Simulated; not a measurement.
## Ionic part of the dielectric constant of BaO at 6.3 GPa, mode by mode

Level of theory: DFT PBE, scalar-relativistic, plane waves, PAW. Cutoff 420 eV, 8×8×8 k-points (Γ-centred), fixed occupations. No spin polarisation. Phonons by linear response, acoustic sum rule imposed.

It takes space group Pm-3m (No. 221, cubic). Conventional cell: a = 3.261 Å, b = 3.261 Å, c = 3.261 Å, α = 90.00°, β = 90.00°, γ = 90.00°. Ba (site symmetry m-3m) is surrounded by 8 O at 2.82 Å. O (site symmetry m-3m) has 8 Ba at 2.82 Å as nearest neighbours.

The cell is the ideal cubic caesium chloride prototype; this isn't the usual structure of the compound. Spin–orbit coupling is left out, which matters for heavy elements.

The primitive cell has V = 34.69 Å³ and ε∞,yy = 5.320. Each polar mode adds Δε = (4.92064×10⁷/V)·S/ν² along y, with S its oscillator strength in e²/amu, ν in cm⁻¹ and V in Å³.

Problem. From these modes, find each Δε and ε0,yy.
```
ν (cm⁻¹) S_yy (e²/amu)
    63.4         0.5976
```

Solution.
| ν (cm⁻¹) | Δε |
| --- | --- |
| 63.4 | 210.92 |

The sum is 210.916, so ε0,yy = 216.24; the run's tensor has 216.27.

Problem. Where do the longitudinal modes lie for a wave vector along y?

Solution. At 404 cm⁻¹. The Lyddane–Sachs–Teller product Π(ν_LO/ν_TO)² = 40.65 matches ε0/ε∞ = 40.66.

Cost: 1 run of about 0.65 core-minutes, on Arm Neoverse N1 (shared hosts).